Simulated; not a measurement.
The elements of this relaxed trial crystal are hidden behind letters.

```
lattice vectors (Å)
  -2.5628    2.5628    2.5628
   2.5628   -2.5628    2.5628
   2.5628    2.5628   -2.5628
fractional positions
X 0.0000 0.0000 0.0000
Z 0.2500 0.5000 0.7500
Z 0.5000 0.2500 0.7500
Z 0.5000 0.7500 0.2500
Z 0.2500 0.7500 0.5000
Z 0.7500 0.2500 0.5000
Z 0.7500 0.5000 0.2500
```

All numbers below come from DFT PBE, scalar-relativistic, plane waves, PAW. Cutoff 420 eV, Γ-centred 8×8×8 mesh (7-atom cell), Gaussian smearing of 0.10 eV, no spin polarisation.

| Property | Result |
| --- | --- |
| Space group | Im-3m (No. 229) |
| Conventional cell | a = 5.126 Å |
| Volume per atom | 9.62 Å³ |
| Density | 5.03 g/cm³ |
| Energy over the elements | −0.10 eV/atom |
| Gap on the 8×8×8 mesh of the 7-atom cell | 0 eV (a metal) |

Energies are uncorrected and count from the elements' standard states at the same level.

Problem. X is a lanthanide and Z is a p-block element of period 2. Which elements are they?

Solution. X = La, Z = B, so the formula is LaB6. Density times volume gives a mean mass of 5.03 × 9.62/1.6605 = 29.1 u per atom, and this set has 29.1 u. Among the elements that the hints allow, noble gases aside, only these give it. Around La lie 24 B at 2.87 Å; around B lie 4 B at 1.81 Å, 2 B at 2.56 Å and 4 La at 2.87 Å.

The cell is a metal run without spin; a magnetic state may lie lower. Symmetry constrained the relaxation, so the result can be a saddle point. Another cell of the same search, in Pm-3m, lies 0.46 eV/atom lower, so this cell isn't the stable form at this level.

Time and hardware: 3 of the runs behind this (PBE cell relaxation; inputs of 7 atoms) needed 2.2 to 6.8 s of wall time each, on one thread of Intel Xeon 6975P-C (Granite Rapids). Launch command: `dft run input.yaml --threads 1 --pin off --max-ram 2560MiB --backend cpu --events-out ev --progress --plain --runs-dir out`. The hosts were shared, so the times are rough. The program was a development build.
